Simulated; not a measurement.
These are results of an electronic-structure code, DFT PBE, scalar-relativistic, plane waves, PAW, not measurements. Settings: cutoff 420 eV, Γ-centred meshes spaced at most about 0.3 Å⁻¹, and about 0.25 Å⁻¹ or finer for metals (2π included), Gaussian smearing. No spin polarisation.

Formation energies are uncorrected and refer to the elements' standard structures at the same level (O₂ as a molecule).

All energies are static (0 K, no zero-point motion). The comparison covers the computed candidates alone.

A search for La2Y2O gave 6 distinct relaxed structures. Coordination counts La or Y atoms around O (for each partner element, those within 1.25 times its shortest distance or 1.15 times the sum of covalent radii, where it is the nearest in units of that sum or under 1.3). Cells relaxed within their symmetry can be saddle points.

Question: What is the best candidate for La2Y2O?

Answer: The one with space group I4/mmm (No. 139), reached from: random cell. It has a = 5.288 Å, c = 9.813 Å, 27.4 Å³/atom, no gap on the mesh. La is surrounded by 2 O at 2.64 Å, 8 Y at 3.51–3.70 Å and 4 La at 3.74 Å; around Y lie 1 O at 2.31 Å, 8 La at 3.51–3.70 Å and 4 Y at 3.75 Å; O has 2 Y at 2.31 Å and 4 La at 2.64 Å. Its energy over the elements is −1.13 eV/atom. It lies below the elements, which doesn't yet make it stable against other compounds or structures. An observed structure of this formula, if there is one, may be missing.

```cif
data_structure
_symmetry_space_group_name_H-M 'I4/mmm'
_symmetry_Int_Tables_number 139
_cell_length_a 5.2878
_cell_length_b 5.2878
_cell_length_c 9.8127
_cell_angle_alpha 90.000
_cell_angle_beta 90.000
_cell_angle_gamma 90.000
_cell_volume 274.37
loop_
_atom_site_label
_atom_site_type_symbol
_atom_site_symmetry_multiplicity
_atom_site_Wyckoff_symbol
_atom_site_fract_x
_atom_site_fract_y
_atom_site_fract_z
_atom_site_occupancy
La1 La 4 c 0.50000 0.00000 0.00000 1
Y1 Y 4 e 0.50000 0.50000 0.26429 1
O1 O 2 a 0.00000 0.00000 0.00000 1
```

Question: How much higher is the P4/mmm structure with 26.1 Å³/atom and coordination O 6 (reached from: a cell proposed by chemical analogy)?

Answer: 59 meV/atom. It has no gap on its mesh.

Question: How much higher is the P-3m1 structure with 27.0 Å³/atom and coordination O 6 (reached from: a cell proposed by chemical analogy)?

Answer: 63 meV/atom. It has no gap on its mesh.
